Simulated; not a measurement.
System: ZnO (zinc blende type), 2 atoms in the cell.

```xyz
2
Lattice="0.0000 2.3100 2.3100 2.3100 0.0000 2.3100 2.3100 2.3100 0.0000" Properties=species:S:1:pos:R:3 pbc="T T T"
Zn    0.0000    0.0000    0.0000
O     1.1550    1.1550    1.1550
```

Method: HSE06, plane waves, PAW datasets (generated soft set 1).

Cutoff 420 eV; exchange singularity: regularized; k-mesh 6×6×6 Γ-centred; Fermi–Dirac smearing of 0.02 eV; no spin polarisation.

Task: How large is the gap on this mesh, is it direct, and where do the band edges lie (fractions of the reciprocal vectors of this cell)?

Result: 2.30 eV, direct at (0.000, 0.000, 0.000).

Task: List the levels near the gap at (0.000, 0.000, 0.000), (0.000, 0.000, 0.333), (0.000, 0.000, -0.500), (0.000, 0.167, 0.333), in eV from the top of the valence band (v1 is the highest filled band, c1 the lowest empty one).

Result: 
| k | v4 | v3 | v2 | v1 | c1 | c2 | c3 |
| --- | --- | --- | --- | --- | --- | --- | --- |
| (0.000, 0.000, 0.000) | -5.59 | 0.00 | 0.00 | 0.00 | 2.30 | 15.41 | 15.41 |
| (0.000, 0.000, 0.333) | -5.57 | -3.55 | -0.60 | -0.60 | 6.05 | 11.04 | 15.35 |
| (0.000, 0.000, -0.500) | -5.52 | -4.99 | -0.80 | -0.80 | 7.31 | 9.83 | 15.04 |
| (0.000, 0.167, 0.333) | -5.53 | -2.84 | -0.99 | -0.97 | 6.03 | 11.85 | 14.06 |

This cubic structure is a model: it isn't the usual form of the substance at ambient conditions, and such phases are metastable or hypothetical.
